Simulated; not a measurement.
How far is this Al₄Ni₃Pd from the hull?

Theory: DFT PBE, scalar-relativistic, plane waves, PAW. Settings: cutoff 420 eV, Γ-centred meshes spaced at most about 0.3 Å⁻¹, and about 0.25 Å⁻¹ or finer for metals (2π included), Gaussian smearing. No spin polarisation.

Formation energies are uncorrected and refer to the elements' standard structures at the same level.

All energies are static (0 K, no zero-point motion).

The competitors are the elements and 15 reference phases of this chemical system (from databases or known types, among them Al21Pd8, Al2Pd, Al3Ni, Al3Ni2, Al3Ni5, Al3Pd2, Al3Pd5, Al4Ni3), relaxed at the same level; other known phases may be missing.

The candidate was reached from: Ni/Pd ordered on a cell of AlNi.

Space group Im-3m (No. 229). a = 5.894 Å, b = 5.894 Å, c = 5.894 Å, α = 90.00°, β = 90.00°, γ = 90.00°
```csv
atom,site,symmetry,x,y,z
Al,8c,.-3m,0.7500,0.2500,0.2500
Ni,6b,4/mm.m,0.5000,0.0000,0.0000
Pd,2a,m-3m,0.0000,0.0000,0.0000
```

Question: Into what would it decompose?

Answer: Its formation energy is -0.673 eV/atom. The lowest competing mixture at this composition is this:

```json
{"phase": "AlNi", "space group": "P4/mmm (No. 123)", "source": "Materials Project", "share of atoms": "0.7500", "ΔE_f (eV/atom)": "-0.653"}
{"phase": "AlPd", "space group": "P2_13 (No. 198)", "source": "Materials Project", "share of atoms": "0.2500", "ΔE_f (eV/atom)": "-0.901"}
```

The mixture lies at -0.715 eV/atom, and the candidate lies 42 meV/atom above it. The candidate matches no cell in the subsets of the Crystallography Open Database and the Materials Project at hand. Such a margin is small enough for a metastable phase. Whether it is a true minimum wasn't tested by phonons.
